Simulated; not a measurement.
# LaAs (rocksalt): equation of state

How stiff is LaAs (rocksalt)? Energies and pressures are computed at volumes on both sides of the relaxed cell and fitted.

Computed with an electronic-structure code (DFT PBE, scalar-relativistic, plane waves, PAW, unless a step's input says otherwise).

1 further run of the same task is left out (it didn't finish).

### Step 1. The system as given

The structure is cubic, space group Fm-3m (No. 225). Conventional cell: a = 6.195 Å, b = 6.195 Å, c = 6.195 Å, α = 90.00°, β = 90.00°, γ = 90.00°. La (site symmetry m-3m) is surrounded by 6 As at 3.10 Å. Around As (site symmetry m-3m) lie 6 La at 3.10 Å.

Coordinates:

```xyz
2
Lattice="0.0000 3.0975 3.0975 3.0975 0.0000 3.0975 3.0975 3.0975 0.0000" Properties=species:S:1:pos:R:3 pbc="T T T"
La    3.0975    3.0975    3.0975
As    0.0000    0.0000    0.0000
```

An earlier run at PBE left this cell at 29.720 Å³/atom and -0.01 GPa (10×10×10 mesh).

Volume factors to run: 0.980, 1.020, 0.960, 1.040, 1.070, 1.100, 0.945.

### Step 2. At 0.980 of the relaxed volume

Input file input.yaml:

```yaml
crystal:
  lattice:
    - [0.0, 3.0767413017, 3.0767413017]
    - [3.0767413017, 0.0, 3.0767413017]
    - [3.0767413017, 3.0767413017, 0.0]
  atoms:
    - { symbol: La, position: [0.5, 0.5, 0.5] }
    - { symbol: As, position: [0.0, 0.0, 0.0] }
basis:
  ecutwfc: 420
  ecutrho_ratio: 4
kpoints:
  mp_grid: { grid: [10, 10, 10] }
hamiltonian:
  xc: pbe
scf:
  occupations: { method: gaussian, width: 0.05 }
output:
  forces: true
  stress: true
  eigenvalues: true
```

Command:

```sh
> dft run input.yaml --threads 2 --pin off --max-ram 3072MiB --backend cpu --events-out ev --progress --plain --runs-dir out
```

The program printed, shortened:

```text
Warning: RAYON_NUM_THREADS=2 ignored (pool sized by the plan → 2); use --threads N
[...]
Pseudopotentials: kind: paw
Pseudopotential: La, paw, valence charge 11, recommended cutoff 420 eV (normal), La.paw
Pseudopotential: As, paw, valence charge 15, recommended cutoff 420 eV (normal), As.paw
Functional definition: PBE
[...]
Crystal: 2 atoms, lattice volume = 58.251 Å³
Basis set: ecut = 420 eV, 1139 PW (Γ), exchange–correlation on 60×60×60 points (8 copies of the dense FFT grid, shifted against one another)
Bands: 17, of which v1, the nominal top of the filled ones, is band 13 counted from 1 (12 counted from 0)
Symmetry: 48 space group operations
Space group: Fm-3m (ITA 225), of the structure as read, at distance tolerance 3.9e-5 Å
k-points: 47 of 1000
[...]
SCF iter   1: F=—  HF=-11109.359546 eV  |F-HF|=—  |Δ(HF+E_count)|=         —  Δρ=1.04e-3  dr2=1.08e-3  ethr=1.77e-3  ⟨swp⟩=4.1  Hψ=3259  notcnv=0
[...]
SCF iter   6: F=-11109.358827 eV  HF=-11109.358827 eV  |F-HF|=1.98e-10  |Δ(HF+E_count)|=   2.33e-8  Δρ=9.76e-7  dr2=2.55e-10  ethr=5.20e-11  ⟨swp⟩=2.2  Hψ=3056  notcnv=0
the search or the solves at the SCF's close seem to have found levels that the self-consistency loop had missed (the run counts 1). By its estimate they hold under 1e-12 electrons; where the run keeps them, the occupations were computed again with them
[...]
SCF converged after 6 iterations
Free energy (F): -11109.358827 eV
[...]
E sigma→0 (E₀):  -11109.358641 eV
Entropy (-TS):   -0.000373 eV (-0.186 meV/atom)
Fermi energy:    9.926894 eV
[...]
--- Forces (eV/Å), atoms counted from 1 ---
  atom   1  La     0.00000000    -0.00000000     0.00000000
  atom   2  As    -0.00000000     0.00000000     0.00000000
[...]
--- Stress (GPa, compression-positive) ---
        1.357777       0.000000       0.000000
        0.000000       1.357777       0.000000
        0.000000       0.000000       1.357777
  P = ⅓ Tr σ = 1.3578 GPa (13.578 kbar)
--- Band table (eV; the first three rows and the last of 47) ---
  k-point 0: bands = ["-24.0147", "-24.0147", "-24.0035", "-24.0035", "-24.0035", "-22.0932", "-5.6512", "-5.6512", "-5.6512", "0.0852", "10.0545", "10.0545", "10.0545", "11.6166", "11.6166", "11.6166", "12.2993"]
[...]
```

Run time: 1.3 s. Hardware: 2 threads of Intel Xeon Platinum 8488C (Sapphire Rapids), shared host; peak memory 0.44 GiB.

Result: volume 29.125 Å³/atom, pressure 1.36 GPa, no gap.

### Step 3. Scaling the volume by 1.020

input.yaml, as its differences from that of step 2:

```diff
@@ -2,5 +2,5 @@
   lattice:
-    - [0.0, 3.0767413017, 3.0767413017]
-    - [3.0767413017, 0.0, 3.0767413017]
-    - [3.0767413017, 3.0767413017, 0.0]
+    - [0.0, 3.1180447712, 3.1180447712]
+    - [3.1180447712, 0.0, 3.1180447712]
+    - [3.1180447712, 3.1180447712, 0.0]
   atoms:
```

Command:

```sh
> dft run input.yaml --threads 2 --pin off --max-ram 3072MiB --backend cpu --events-out ev --progress --plain --runs-dir out
```

The program printed, shortened:

```text
Warning: RAYON_NUM_THREADS=2 ignored (pool sized by the plan → 2); use --threads N
[...]
[... 4 set-up lines as earlier in the session ...]
[...]
Crystal: 2 atoms, lattice volume = 60.629 Å³
Basis set: ecut = 420 eV, 1243 PW (Γ), exchange–correlation on 60×60×60 points (8 copies of the dense FFT grid, shifted against one another)
Bands: 17, of which v1, the nominal top of the filled ones, is band 13 counted from 1 (12 counted from 0)
[... 2 set-up lines as earlier in the session ...]
k-points: 47 of 1000
[...]
SCF iter   1: F=—  HF=-11109.359634 eV  |F-HF|=—  |Δ(HF+E_count)|=         —  Δρ=9.05e-4  dr2=8.87e-4  ethr=1.77e-3  ⟨swp⟩=4.0  Hψ=3247  notcnv=0
[...]
SCF iter   6: F=-11109.359035 eV  HF=-11109.359035 eV  |F-HF|=1.40e-9  |Δ(HF+E_count)|=   1.28e-8  Δρ=4.12e-6  dr2=4.85e-9  ethr=1.35e-10  ⟨swp⟩=2.8  Hψ=3076  notcnv=0
[...]
SCF converged after 6 iterations
Free energy (F): -11109.359035 eV
[...]
E sigma→0 (E₀):  -11109.358971 eV
Entropy (-TS):   -0.000127 eV (-0.064 meV/atom)
Fermi energy:    9.468524 eV
[...]
--- Forces (eV/Å), atoms counted from 1 ---
  atom   1  La     0.00000000    -0.00000000     0.00000000
  atom   2  As    -0.00000000     0.00000000     0.00000000
[...]
--- Stress (GPa, compression-positive) ---
       -1.244748      -0.000000       0.000000
        0.000000      -1.244748      -0.000000
       -0.000000      -0.000000      -1.244748
  P = ⅓ Tr σ = -1.2447 GPa (-12.447 kbar)
--- Band table (eV; the first three rows and the last of 47) ---
  k-point 0: bands = ["-24.5077", "-24.5077", "-24.4976", "-24.4976", "-24.4976", "-22.7336", "-6.2884", "-6.2884", "-6.2884", "-0.3197", "9.5492", "9.5492", "9.5492", "11.1174", "11.1174", "11.1174", "11.6816"]
[...]
```

It took 1.1 s on 2 threads of Intel Xeon Platinum 8488C (Sapphire Rapids), shared host; peak memory 0.44 GiB.

This gives: volume 30.314 Å³/atom, pressure -1.24 GPa, a metal on this mesh.

### Step 4. At 0.960 of the relaxed volume

input.yaml, as its differences from that of step 3:

```diff
@@ -2,5 +2,5 @@
   lattice:
-    - [0.0, 3.1180447712, 3.1180447712]
-    - [3.1180447712, 0.0, 3.1180447712]
-    - [3.1180447712, 3.1180447712, 0.0]
+    - [0.0, 3.0556670697, 3.0556670697]
+    - [3.0556670697, 0.0, 3.0556670697]
+    - [3.0556670697, 3.0556670697, 0.0]
   atoms:
```

Command:

```sh
> dft run input.yaml --threads 2 --pin off --max-ram 3072MiB --backend cpu --events-out ev --progress --plain --runs-dir out
```

The program printed, shortened:

```text
Warning: RAYON_NUM_THREADS=2 ignored (pool sized by the plan → 2); use --threads N
[...]
[... 4 set-up lines as earlier in the session ...]
[...]
Crystal: 2 atoms, lattice volume = 57.062 Å³
Basis set: ecut = 420 eV, 1139 PW (Γ), exchange–correlation on 60×60×60 points (8 copies of the dense FFT grid, shifted against one another)
Bands: 17, of which v1, the nominal top of the filled ones, is band 13 counted from 1 (12 counted from 0)
[... 1 set-up line as earlier in the session ...]
Space group: Fm-3m (ITA 225), of the structure as read, at distance tolerance 3.8e-5 Å
k-points: 47 of 1000
[...]
SCF iter   1: F=—  HF=-11109.344062 eV  |F-HF|=—  |Δ(HF+E_count)|=         —  Δρ=1.11e-3  dr2=1.13e-3  ethr=1.77e-3  ⟨swp⟩=4.1  Hψ=3263  notcnv=0
[...]
SCF iter   6: F=-11109.343258 eV  HF=-11109.343258 eV  |F-HF|=6.00e-11  |Δ(HF+E_count)|=   4.13e-8  Δρ=1.17e-6  dr2=3.30e-10  ethr=6.87e-11  ⟨swp⟩=2.8  Hψ=2973  notcnv=0
[...]
SCF converged after 6 iterations
Free energy (F): -11109.343258 eV
[...]
E sigma→0 (E₀):  -11109.343027 eV
Entropy (-TS):   -0.000462 eV (-0.231 meV/atom)
Fermi energy:    10.173571 eV
[...]
--- Forces (eV/Å), atoms counted from 1 ---
  atom   1  La     0.00000000     0.00000000     0.00000000
  atom   2  As    -0.00000000     0.00000000     0.00000000
[...]
--- Stress (GPa, compression-positive) ---
        2.863914      -0.000000       0.000000
       -0.000000       2.863914       0.000000
        0.000000      -0.000000       2.863914
  P = ⅓ Tr σ = 2.8639 GPa (28.639 kbar)
--- Band table (eV; the first three rows and the last of 47) ---
  k-point 0: bands = ["-23.7571", "-23.7571", "-23.7452", "-23.7452", "-23.7452", "-21.7568", "-5.3158", "-5.3158", "-5.3158", "0.2998", "10.3215", "10.3215", "10.3215", "11.8795", "11.8795", "11.8795", "12.6232"]
[...]
```

Wall time 0.97 s (2 threads of Intel Xeon Platinum 8488C (Sapphire Rapids), shared host); peak memory 0.43 GiB.

In short: volume 28.531 Å³/atom, pressure 2.86 GPa, a metal on this mesh.

### Step 5. Scaling the volume by 1.040

input.yaml, as its differences from that of step 4:

```diff
@@ -2,5 +2,5 @@
   lattice:
-    - [0.0, 3.0556670697, 3.0556670697]
-    - [3.0556670697, 0.0, 3.0556670697]
-    - [3.0556670697, 3.0556670697, 0.0]
+    - [0.0, 3.1382923826, 3.1382923826]
+    - [3.1382923826, 0.0, 3.1382923826]
+    - [3.1382923826, 3.1382923826, 0.0]
   atoms:
@@ -21 +21,5 @@
   eigenvalues: true
+  write_density: true
+  write_potential: true
+  elf: true
+  volumetric_format: npy
```

Command:

```sh
> dft run input.yaml --threads 2 --pin off --max-ram 3072MiB --backend cpu --events-out ev --progress --plain --runs-dir out
```

The program printed, shortened:

```text
Warning: RAYON_NUM_THREADS=2 ignored (pool sized by the plan → 2); use --threads N
[...]
[... 4 set-up lines as earlier in the session ...]
[...]
Crystal: 2 atoms, lattice volume = 61.817 Å³
Basis set: ecut = 420 eV, 1243 PW (Γ), exchange–correlation on 60×60×60 points (8 copies of the dense FFT grid, shifted against one another)
Bands: 17, of which v1, the nominal top of the filled ones, is band 13 counted from 1 (12 counted from 0)
[... 1 set-up line as earlier in the session ...]
Space group: Fm-3m (ITA 225), of the structure as read, at distance tolerance 4.0e-5 Å
k-points: 47 of 1000
[...]
SCF iter   1: F=—  HF=-11109.346106 eV  |F-HF|=—  |Δ(HF+E_count)|=         —  Δρ=8.52e-4  dr2=8.14e-4  ethr=1.77e-3  ⟨swp⟩=4.0  Hψ=3241  notcnv=0
[...]
SCF iter   6: F=-11109.345575 eV  HF=-11109.345575 eV  |F-HF|=1.04e-8  |Δ(HF+E_count)|=   9.52e-9  Δρ=6.32e-6  dr2=1.52e-8  ethr=3.85e-10  ⟨swp⟩=8.5  Hψ=5310  notcnv=0
[...]
SCF converged after 6 iterations
Free energy (F): -11109.345575 eV
[...]
E sigma→0 (E₀):  -11109.345519 eV
Entropy (-TS):   -0.000112 eV (-0.056 meV/atom)
Fermi energy:    9.258037 eV
[...]
--- Forces (eV/Å), atoms counted from 1 ---
  atom   1  La     0.00000000     0.00000000     0.00000000
  atom   2  As    -0.00000000    -0.00000000     0.00000000
[...]
--- Stress (GPa, compression-positive) ---
       -2.363644      -0.000000      -0.000000
        0.000000      -2.363644      -0.000000
       -0.000000      -0.000000      -2.363644
  P = ⅓ Tr σ = -2.3636 GPa (-23.636 kbar)
--- Band table (eV; the first three rows and the last of 47) ---
  k-point 0: bands = ["-24.7432", "-24.7432", "-24.7336", "-24.7336", "-24.7336", "-23.0384", "-6.5912", "-6.5912", "-6.5912", "-0.5109", "9.3100", "9.3100", "9.3100", "10.8803", "10.8803", "10.8803", "11.3873"]
[...]
```

Run time: 1.4 s. Hardware: 2 threads of Intel Xeon Platinum 8488C (Sapphire Rapids), shared host; peak memory 0.44 GiB.

Result: volume 30.909 Å³/atom, pressure -2.36 GPa, metallic.

The maps below are laid out on this run's own conventional cell (a, b, c = 6.277, 6.277, 6.277 Å).

Density in a lattice plane of the grid's cell (edges 6.28 and 6.28 Å, at 0.000 of the third edge), which holds La and As.

Ten even steps from '0' (0.06 e/Å³) to '9' (33.88 e/Å³):
```
530000000000000000000003
000000000000000000000000
000000000000000000000000
000000000000000000000000
000000000000000000000000
000000000000000000000000
000000000000000000000000
000000000000000000000000
000000000003530000000000
000000000016961000000000
000000000003530000000000
000000000000000000000000
000000000000000000000000
000000000000000000000000
000000000000000000000000
000000000000000000000000
000000000000000000000000
000000000000000000000000
530000000000000000000003
961000000000000000000016
```
Columns run along the first of these edges and rows up along the second, over one cell in 24 and 20 even steps from the bottom left corner. Atoms in the plane (fractional): La at (0.00, 0.50), La at (0.50, 0.00), As at (0.00, 0.00), As at (0.50, 0.50).

ELF in the same plane.

Ten even steps from ' ' (0.01) to '@' (0.85):
```
::--++##%%**::--##@@%%==::==%%@@##--::**%%##++--
****##%%%%**::..++@@@@@@%%@@@@@@++..::**%%%%##**
%%%%%%%%##++::  ..++##@@@@@@##++..  ::++##%%%%%%
######**++--..    ..::======::..    ..--++**####
--::::::..........::::::--::::::..........::::::
====::..    ..--++**##########**++--..    ..::==
@@@@##++..  ::++##%%%%%%%%%%%%%%##++::  ..++##@@
%%@@@@@@++..::**%%%%##******##%%%%**::..++@@@@@@
::==%%@@##--::**%%##++--::--++##%%**::--##@@%%==
  ..##@@%%----**%%##==::--::==##%%**----%%@@##..
::==%%@@##--::**%%##++--::--++##%%**::--##@@%%==
%%@@@@@@++..::**%%%%##******##%%%%**::..++@@@@@@
@@@@##++..  ::++##%%%%%%%%%%%%%%##++::  ..++##@@
====::..    ..--++**##########**++--..    ..::==
--::::::..........::::::--::::::..........::::::
######**++--..    ..::======::..    ..--++**####
%%%%%%%%##++::  ..++##@@@@@@##++..  ::++##%%%%%%
****##%%%%**::..++@@@@@@%%@@@@@@++..::**%%%%##**
::--++##%%**::--##@@%%==::==%%@@##--::**%%##++--
--::==##%%**----%%@@##..  ..##@@%%----**%%##==::
```
Columns run along the first of these edges and rows up along the second, over one cell in 24 and 20 even steps from the bottom left corner. Atoms in the plane (fractional): La at (0.00, 0.50), La at (0.50, 0.00), As at (0.00, 0.00), As at (0.50, 0.50).

Both are smooth fields of the valence electrons: close to the nuclei they are not physical.

The highest ELF values outside the cores: 0.73 beside As, off the lines to its neighbours, 1.3 Å from As.

### Step 6. Scaling the volume by 1.070

Input file input.yaml:

```yaml
crystal:
  lattice:
    - [0.0, 3.1681826804, 3.1681826804]
    - [3.1681826804, 0.0, 3.1681826804]
    - [3.1681826804, 3.1681826804, 0.0]
  atoms:
    - { symbol: La, position: [0.5, 0.5, 0.5] }
    - { symbol: As, position: [0.0, 0.0, 0.0] }
basis:
  ecutwfc: 420
  ecutrho_ratio: 4
kpoints:
  mp_grid: { grid: [10, 10, 10] }
hamiltonian:
  xc: pbe
scf:
  occupations: { method: gaussian, width: 0.05 }
output:
  forces: true
  stress: true
  eigenvalues: true
```

Command:

```sh
> dft run input.yaml --threads 2 --pin off --max-ram 3072MiB --backend cpu --events-out ev --progress --plain --runs-dir out
```

The program printed, shortened:

```text
Warning: RAYON_NUM_THREADS=2 ignored (pool sized by the plan → 2); use --threads N
[...]
[... 4 set-up lines as earlier in the session ...]
[...]
Crystal: 2 atoms, lattice volume = 63.601 Å³
Basis set: ecut = 420 eV, 1243 PW (Γ), exchange–correlation on 60×60×60 points (8 copies of the dense FFT grid, shifted against one another)
Bands: 17, of which v1, the nominal top of the filled ones, is band 13 counted from 1 (12 counted from 0)
[... 2 set-up lines as earlier in the session ...]
k-points: 47 of 1000
[...]
SCF iter   1: F=—  HF=-11109.311315 eV  |F-HF|=—  |Δ(HF+E_count)|=         —  Δρ=8.05e-4  dr2=7.96e-4  ethr=1.77e-3  ⟨swp⟩=4.0  Hψ=3248  notcnv=0
[...]
SCF iter   6: F=-11109.310847 eV  HF=-11109.310847 eV  |F-HF|=1.14e-8  |Δ(HF+E_count)|=   6.79e-8  Δρ=5.10e-6  dr2=2.27e-8  ethr=3.85e-10  ⟨swp⟩=5.7  Hψ=3580  notcnv=0
[...]
SCF converged after 6 iterations
Free energy (F): -11109.310847 eV
[...]
E sigma→0 (E₀):  -11109.310767 eV
Entropy (-TS):   -0.000161 eV (-0.080 meV/atom)
Fermi energy:    8.949996 eV
[...]
--- Forces (eV/Å), atoms counted from 1 ---
  atom   1  La     0.00000000     0.00000000    -0.00000000
  atom   2  As     0.00000000    -0.00000000    -0.00000000
[...]
--- Stress (GPa, compression-positive) ---
       -3.837479       0.000000       0.000000
        0.000000      -3.837479      -0.000000
        0.000000       0.000000      -3.837479
  P = ⅓ Tr σ = -3.8375 GPa (-38.375 kbar)
--- Band table (eV; the first three rows and the last of 47) ---
  k-point 0: bands = ["-25.0812", "-25.0812", "-25.0724", "-25.0724", "-25.0724", "-23.4778", "-7.0274", "-7.0274", "-7.0274", "-0.7839", "8.9675", "8.9675", "8.9675", "10.5388", "10.5388", "10.5388", "10.9629"]
[...]
```

Wall time 1.1 s (2 threads of Intel Xeon Platinum 8488C (Sapphire Rapids), shared host); peak memory 0.43 GiB.

This gives: volume 31.800 Å³/atom, pressure -3.84 GPa, metallic.

### Step 7. At 1.100 of the relaxed volume

input.yaml, as its differences from that of step 6:

```diff
@@ -2,5 +2,5 @@
   lattice:
-    - [0.0, 3.1681826804, 3.1681826804]
-    - [3.1681826804, 0.0, 3.1681826804]
-    - [3.1681826804, 3.1681826804, 0.0]
+    - [0.0, 3.1975193743, 3.1975193743]
+    - [3.1975193743, 0.0, 3.1975193743]
+    - [3.1975193743, 3.1975193743, 0.0]
   atoms:
```

Command:

```sh
> dft run input.yaml --threads 2 --pin off --max-ram 3072MiB --backend cpu --events-out ev --progress --plain --runs-dir out
```

The program printed, shortened:

```text
Warning: RAYON_NUM_THREADS=2 ignored (pool sized by the plan → 2); use --threads N
[...]
[... 4 set-up lines as earlier in the session ...]
[...]
Crystal: 2 atoms, lattice volume = 65.384 Å³
Basis set: ecut = 420 eV, 1243 PW (Γ), exchange–correlation on 64×64×64 points (8 copies of the dense FFT grid, shifted against one another)
Bands: 17, of which v1, the nominal top of the filled ones, is band 13 counted from 1 (12 counted from 0)
[... 2 set-up lines as earlier in the session ...]
k-points: 47 of 1000
[...]
SCF iter   1: F=—  HF=-11109.261425 eV  |F-HF|=—  |Δ(HF+E_count)|=         —  Δρ=8.45e-4  dr2=9.55e-4  ethr=1.77e-3  ⟨swp⟩=4.0  Hψ=3249  notcnv=0
[...]
SCF iter   6: F=-11109.260944 eV  HF=-11109.260944 eV  |F-HF|=1.29e-8  |Δ(HF+E_count)|=   1.81e-7  Δρ=5.56e-6  dr2=3.25e-8  ethr=3.85e-10  ⟨swp⟩=6.2  Hψ=3775  notcnv=0
[...]
SCF converged after 6 iterations
Free energy (F): -11109.260944 eV
[...]
E sigma→0 (E₀):  -11109.260862 eV
Entropy (-TS):   -0.000164 eV (-0.082 meV/atom)
Fermi energy:    8.653243 eV
[...]
--- Forces (eV/Å), atoms counted from 1 ---
  atom   1  La     0.00000000    -0.00000000     0.00000000
  atom   2  As    -0.00000000     0.00000000    -0.00000000
[...]
--- Stress (GPa, compression-positive) ---
       -5.097184      -0.000000      -0.000000
        0.000000      -5.097184      -0.000000
        0.000000      -0.000000      -5.097184
  P = ⅓ Tr σ = -5.0972 GPa (-50.972 kbar)
--- Band table (eV; the first three rows and the last of 47) ---
  k-point 0: bands = ["-25.4034", "-25.4034", "-25.3952", "-25.3952", "-25.3952", "-23.8965", "-7.4427", "-7.4427", "-7.4427", "-1.0418", "8.6431", "8.6431", "8.6431", "10.2134", "10.2134", "10.2134", "10.5585"]
[...]
```

It took 2.2 s on 2 threads of Intel Xeon Platinum 8488C (Sapphire Rapids), shared host; peak memory 0.44 GiB.

In short: volume 32.692 Å³/atom, pressure -5.10 GPa, mesh gap 0.02 eV.

### Step 8. Scaling the volume by 0.945

input.yaml, as its differences from that of step 7:

```diff
@@ -2,5 +2,5 @@
   lattice:
-    - [0.0, 3.1975193743, 3.1975193743]
-    - [3.1975193743, 0.0, 3.1975193743]
-    - [3.1975193743, 3.1975193743, 0.0]
+    - [0.0, 3.0396685197, 3.0396685197]
+    - [3.0396685197, 0.0, 3.0396685197]
+    - [3.0396685197, 3.0396685197, 0.0]
   atoms:
```

Command:

```sh
> dft run input.yaml --threads 2 --pin off --max-ram 3072MiB --backend cpu --events-out ev --progress --plain --runs-dir out
```

The program printed, shortened:

```text
Warning: RAYON_NUM_THREADS=2 ignored (pool sized by the plan → 2); use --threads N
[...]
[... 4 set-up lines as earlier in the session ...]
[...]
Crystal: 2 atoms, lattice volume = 56.171 Å³
Basis set: ecut = 420 eV, 1067 PW (Γ), exchange–correlation on 60×60×60 points (8 copies of the dense FFT grid, shifted against one another)
Bands: 17, of which v1, the nominal top of the filled ones, is band 13 counted from 1 (12 counted from 0)
[... 2 set-up lines as earlier in the session ...]
k-points: 47 of 1000
[...]
SCF iter   1: F=—  HF=-11109.324735 eV  |F-HF|=—  |Δ(HF+E_count)|=         —  Δρ=1.15e-3  dr2=1.12e-3  ethr=1.77e-3  ⟨swp⟩=4.0  Hψ=3272  notcnv=0
[...]
SCF iter   6: F=-11109.323927 eV  HF=-11109.323927 eV  |F-HF|=8.73e-10  |Δ(HF+E_count)|=   5.47e-8  Δρ=1.84e-6  dr2=1.02e-9  ethr=7.56e-11  ⟨swp⟩=2.3  Hψ=3021  notcnv=0
[...]
SCF converged after 6 iterations
Free energy (F): -11109.323927 eV
[...]
E sigma→0 (E₀):  -11109.323708 eV
Entropy (-TS):   -0.000438 eV (-0.219 meV/atom)
Fermi energy:    10.368081 eV
[...]
--- Forces (eV/Å), atoms counted from 1 ---
  atom   1  La     0.00000000    -0.00000000     0.00000000
  atom   2  As    -0.00000000     0.00000000    -0.00000000
[...]
--- Stress (GPa, compression-positive) ---
        4.099437      -0.000000      -0.000000
        0.000000       4.099437       0.000000
        0.000000      -0.000000       4.099437
  P = ⅓ Tr σ = 4.0994 GPa (40.994 kbar)
--- Band table (eV; the first three rows and the last of 47) ---
  k-point 0: bands = ["-23.5577", "-23.5577", "-23.5453", "-23.5453", "-23.5453", "-21.4970", "-5.0564", "-5.0564", "-5.0564", "0.4672", "10.5289", "10.5289", "10.5289", "12.0830", "12.0830", "12.0830", "12.8734"]
[...]
```

It took 0.96 s on 2 threads of Intel Xeon Platinum 8488C (Sapphire Rapids), shared host; peak memory 0.42 GiB.

This gives: volume 28.085 Å³/atom, pressure 4.10 GPa, no gap.

### Step 9. Energy and pressure against volume

Energies have the smearing extrapolated to zero and count from the lowest point.

```csv
volume (Å³/atom),energy (meV/atom),pressure (GPa),gap (eV)
28.085,19.97,4.10,metal
28.531,10.31,2.86,metal
29.125,2.50,1.36,metal
29.720,0.00,-0.01,metal
30.314,2.34,-1.24,metal
30.909,9.06,-2.36,metal
31.800,26.44,-3.84,metal
32.692,51.39,-5.10,0.02
```

volume (Å³/atom), energy (meV/atom) and a bar:
```
    28.09       20.0 ############
    28.53       10.3 ######
    29.13        2.5 #
    29.72        0.0 
    30.31        2.3 #
    30.91        9.1 #####
    31.80       26.4 ###############
    32.69       51.4 ##############################
```

### Step 10. Results

| quantity | value |
| --- | --- |
| V0 | 29.718 Å³/atom |
| B0 | 65 GPa |
| B0′ | 4.0 |
| scatter of the fit | 0.018 meV/atom |

**Reading.** The fitted minimum lies at 29.72 Å³/atom, and the bulk modulus is 65 GPa. One per cent of compression takes about 0.65 GPa. These are values at 0 K without zero-point motion.
